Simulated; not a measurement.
An input:

```yaml
crystal:
  lattice:
    - [-2.1160131682, 1.7403740911, 1.5520998659]
    - [1.7403740911, -2.1160131682, 1.5520998659]
    - [3.8931196966, 3.8931196966, -2.2400835236]
  atoms:
    - { symbol: Mg, position: [0.958336672, 0.041663328, 0.0] }
    - { symbol: Mg, position: [0.791663328, 0.208336672, 0.5] }
hamiltonian:
  xc: r2scan
  pseudopotentials:
    kind: paw
    paw:
      Mg: "pseudopotentials/Mg.paw"
basis:
  ecutwfc: 500
  fft_grid_basis: typed
kpoints:
  mp_grid: { grid: [14, 14, 7], shift: [0, 0, 0] }
magnetization:
  spin_polarized: false
scf:
  occupations: { method: fermi_dirac, width: 0.1 }
  lower_state_search: "off"
output:
  stress: true
```

and its output:

```
Engine: dft, x86_64-unknown-linux-gnu
Pseudopotentials: kind: paw
Pseudopotential: Mg, paw, valence charge 10, recommended cutoff 500 eV (meta_gga) 
Functional definition: r2SCAN
  parameter k0 = 0.174
  parameter k1 = 0.065
  parameter a1 = 4.9479
  exchange = r2scan_x(k0 = k0, k1 = k1, a1 = a1)
  correlation = r2scan_c
Crystal: 2 atoms, lattice volume = 43.360 Å³
Basis set: ecut = 500 eV, 1099 PW (Γ), exchange–correlation on 96×96×180 points (64 copies of the dense FFT grid, shifted against one another)
Bands: 14, of which v1, the nominal top of the filled ones, is band 10 counted from 1 (9 counted from 0)
Symmetry: 4 space group operations
Space group: C2/c (ITA 15), of the structure as read, at distance tolerance 3.5e-5 Å
k-points: 372 of 1372
Non-local potential: Mg, projectors of the file, l = 0: 3, l = 1: 2, l = 2: 1
PAW form: soft (Blöchl's): semilocal exchange-correlation on the pseudo side does not see the compensation charge
PAW frozen core: Mg, regenerated for the run's functional (the file was generated under x = pbe(κ = 0.804, μ = 0.2195149727645171), c = pbe(β = 0.06672455060314922))
PAW one-centre angular grid: Mg, 302 points (default); XC on 224 Gauss nodes
Initial density: superposition of atomic densities (neutral atoms: chi_scale 0, normalization atom), corrected by the library's trained network
Initial wavefunctions: pseudopotential atomic-orbital guess
Functional: x = r2scan, c = r2scan; τ floored in thin density (d = 2e-4 eV/Å³)
SCF iter   1: F=-3852.809849 eV  HF=-3852.807116 eV  |F-HF|=2.73e-3  |Δ(HF+E_count)|=         —  Δρ=7.55e-3  dr2=7.93e-3  dr2_τ=7.68e-4  ethr=1.77e-3  ⟨swp⟩=5.0  Hψ=29391  notcnv=0
SCF iter   2: F=-3852.815808 eV  HF=-3852.815598 eV  |F-HF|=2.10e-4  |Δ(HF+E_count)|=   8.48e-3  Δρ=3.17e-3  dr2=1.99e-3  dr2_τ=5.71e-5  ethr=3.97e-5  ⟨swp⟩=2.0  Hψ=14880  notcnv=0
SCF iter   3: F=-3852.816178 eV  HF=-3852.816113 eV  |F-HF|=6.53e-5  |Δ(HF+E_count)|=   5.15e-4  Δρ=6.57e-4  dr2=1.18e-4  dr2_τ=4.21e-6  ethr=9.97e-6  ⟨swp⟩=2.9  Hψ=10409  notcnv=0
SCF iter   4: F=-3852.816182 eV  HF=-3852.816181 eV  |F-HF|=1.01e-6  |Δ(HF+E_count)|=   6.83e-5  Δρ=5.41e-5  dr2=9.69e-7  dr2_τ=3.16e-8  ethr=5.89e-7  ⟨swp⟩=1.6  Hψ=7002  notcnv=0
SCF iter   5: F=-3852.816182 eV  HF=-3852.816182 eV  |F-HF|=5.83e-9  |Δ(HF+E_count)|=   8.79e-7  Δρ=4.38e-6  dr2=5.15e-9  dr2_τ=3.91e-10  ethr=4.85e-9  ⟨swp⟩=2.3  Hψ=6790  notcnv=0
SCF iter   6: F=-3852.816182 eV  HF=-3852.816182 eV  |F-HF|=7.73e-12  |Δ(HF+E_count)|=   7.83e-9  Δρ=3.44e-7  dr2=6.45e-11  dr2_τ=1.71e-12  ethr=2.57e-11  ⟨swp⟩=1.6  Hψ=16082  notcnv=0
SCF 1 converged in 6 iterations: F = -3852.816182 eV  dr2 = 6.45e-11
SCF converged after 6 iterations
Free energy (F): -3852.816182 eV
Harris-Foulkes:  -3852.816182 eV  (|F-HF|=7.73e-12)
Internal energy: -3852.794820 eV  (E = F + TS)
E sigma→0 (E₀):  -3852.805501 eV
Entropy (-TS):   -0.021363 eV (-10.681 meV/atom)
Fermi energy:    6.177160 eV
--- Per-component energies (eV) ---
  E_band       = -732.827779
  E_kinetic    = 149.365208
  E_local      = -3198.338402  (includes V_loc(G=0)·N_el)
  E_nonlocal   = 191.750124
  E_hartree    = 1141.367895
  E_xc         = -53.213516
  E_vxc        = -77.216837  (∫ρ·V_xc dr)
  E_paw        = -592.257133  (= ΣΔE_a)
  E_vpaw       = -86.132235  (= ΣTr[D̂ρ^β])
  E_aug_tail   = -0.000003  (compensation charges beyond the density's cutoff)
  E_vtau       = 5.008473  (kinetic-family band-sum trace: ∫τ·v_τ [+ j·A + Jᵃ·Aᵃ] dr)
  E_ewald      = -1491.416575
  E_core_change = -0.052416  (= ΣΔE_core)
  E_smearing   = -0.021363  (= −TS)
  E_closure    = 0.000000  (closes the sum)
  Σ components = -3852.816182   (vs F -3852.816182, Δ=0.00e0)
--- Stress (GPa, compression-positive) ---
        1.960538       0.578614       0.099446
        0.578614       1.960538       0.099446
        0.099446       0.099446       1.376309
  P = ⅓ Tr σ = 1.7658 GPa (17.658 kbar)
```

Command:

```sh
dft run input.yaml --threads 1 --pin off --max-ram 3584MiB --backend cpu --events-out ev --progress --plain --runs-dir out
```

On 1 thread of Intel(R) Xeon(R) Platinum 8259CL CPU @ 2.50GHz (Skylake/Cascade Lake) (shared host) this took about 26 s of wall time and 26 s of CPU time.
